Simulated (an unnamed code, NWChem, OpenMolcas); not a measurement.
Computed against measured: dipole moment

10 molecules with oxygen; the dipole moment in D, computed less measured. Shapes, held fixed at every level: PBE0-D4/def2-TZVP. No vibrational averaging. Dipoles are compared by magnitude; molecules under 1 D, whose direction can flip, are left out. Programs: unnamed code, NWChem 7.3.0, OpenMolcas 26.06. A level may come from different programs for different species; with the same settings they agree closely. Measured values: NIST CCCBDB.

Levels: A = HF/3-21G; B = HF/def2-SVP; C = r2SCAN-D4/def2-TZVPP; D = B3LYP/6-31G* (spherical functions); E = B3LYP-D4/def2-TZVPP.

```tsv
molecule	measured	A	B	C	D	E
H2O (water)	1.85	+0.58	+0.28	+0.08	+0.22	+0.09
SO2 (sulfur dioxide)	1.63	+0.93	+0.66	-0.05	+0.08	+0.10
CHFO (formyl fluoride)	2.02	+0.43	+0.44	+0.02	-0.05	+0.07
C2H2O (ethenone)	1.42	+0.31	+0.26	-0.01	-0.02	+0.03
SCl2O2 (sulfuryl chloride)	1.81	-0.15	+0.48	-0.13	-0.33	+0.05
SO2F2 (SMILES O=S(=O)(F)F)	1.12	-0.06	+0.01	+0.02	+0.06	+0.01
C2H4O (oxirane)	1.89	+0.72	+0.47	-0.11	+0.01	-0.02
C3H3NO (oxazole)	1.50	+0.10	+0.02	+0.07	+0.05	+0.06
C3H6O (propylene oxide)	2.01	+0.57	+0.37	-0.16	-0.08	-0.09
C3H6O (acetone)	2.88	+0.24	+0.40	+0.09	-0.09	+0.11
```

Q: Which level does best on this set, which worst, and which err to one side?

A: 
```csv
level,kind,mean error,mean absolute error,worst case
HF/3-21G,Hartree–Fock,+0.367,0.409,SO2
HF/def2-SVP,Hartree–Fock,+0.339,0.339,SO2
r2SCAN-D4/def2-TZVPP,meta-GGA,-0.018,0.074,C3H6O (propylene oxide)
B3LYP/6-31G* (spherical functions),global hybrid,-0.015,0.099,SCl2O2
B3LYP-D4/def2-TZVPP,global hybrid,+0.041,0.063,C3H6O (acetone)
```

On this set B3LYP-D4/def2-TZVPP has the smallest mean absolute error and HF/3-21G the largest. HF/3-21G is too high in 8 of 10; HF/def2-SVP is too high in 10 of 10; B3LYP-D4/def2-TZVPP is too high in 8 of 10. The smallest two are near a tie. The set is small.

Cost: B3LYP-D4/def2-TZVPP single point in the unnamed code (10 runs), 0.25 to 7 s each on 2 to 4 threads; PBE0-D4/def2-TZVP vibrational analysis in the unnamed code (10 runs), 0.8 s to 3.2 min each on 2 to 4 threads. Each time covers all that its run computed. Some hosts were shared with other jobs. The unnamed code was a development build.
